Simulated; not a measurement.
All numbers below come from DFT PBE, scalar-relativistic, plane waves, PAW. All cells share a 420 eV cutoff and Γ-centred k meshes spaced at most about 0.3 Å⁻¹ (about 0.25 or finer for metals, 2π included). No spin polarisation in the final relaxations.

Temperature and zero-point effects are left out.

Compare these two cells of KHfO2, each relaxed at this level.

A.

Space group P4/mmm (No. 123). a = 2.833 Å, b = 2.833 Å, c = 6.458 Å, α = 90.00°, β = 90.00°, γ = 90.00°
```csv
atom,site,symmetry,x,y,z
K,1a,4/mmm,0.0000,0.0000,0.0000
Hf,1b,4/mmm,0.0000,0.0000,0.5000
O,2h,4mm,0.5000,0.5000,0.3080
```

B.

Space group P4/mmm (No. 123). a = 4.149 Å, b = 4.149 Å, c = 3.858 Å, α = 90.00°, β = 90.00°, γ = 90.00°
```json
{"atom": "K", "site": "1d", "symmetry": "4/mmm", "x": "0.5000", "y": "0.5000", "z": "0.5000"}
{"atom": "Hf", "site": "1a", "symmetry": "4/mmm", "x": "0.0000", "y": "0.0000", "z": "0.0000"}
{"atom": "O", "site": "2f", "symmetry": "mmm.", "x": "0.0000", "y": "0.5000", "z": "0.0000"}
```

Question: Which would you expect to be lower, and how large is the difference?

Answer: B is lower, by 0.34 eV/atom. A has K and Hf ordered on caesium chloride sites, space group P4/mmm (No. 123), 13.0 Å³/atom and no gap on its mesh; B has space group P4/mmm (No. 123), 16.6 Å³/atom and no gap. Counting O atoms around Hf and K (those within 1.25 times the shortest such distance or 1.15 times the sum of covalent radii), A has K 8, Hf 8 and B has K 8, Hf 4. The lower one is the more open, so pressure narrows the difference. Both come from invented guesses. A third cell relaxed alike, in Pmmm, lies 31 meV/atom below the lower of the two.

Spin–orbit coupling, which can matter for Hf, is left out. In P4/mmm at 13.0 Å³/atom, P4/mmm at 16.6 Å³/atom an odd number of electrons in the primitive cell allows no gap without spin; a larger cell or a magnetic state could open one. Cells relaxed within their symmetry can be saddle points.

Cost: 3 of the runs behind this (PBE cell relaxation; inputs of 4 atoms) took 82 s to 2.7 min of wall time each, on one thread of Intel Xeon Platinum 8259CL (Skylake/Cascade Lake). Launch command: `dft run input.yaml --threads 1 --pin off --max-ram 2560MiB --backend cpu --events-out ev --progress --plain --runs-dir out`. The hosts were shared with other jobs. The program was a development build.
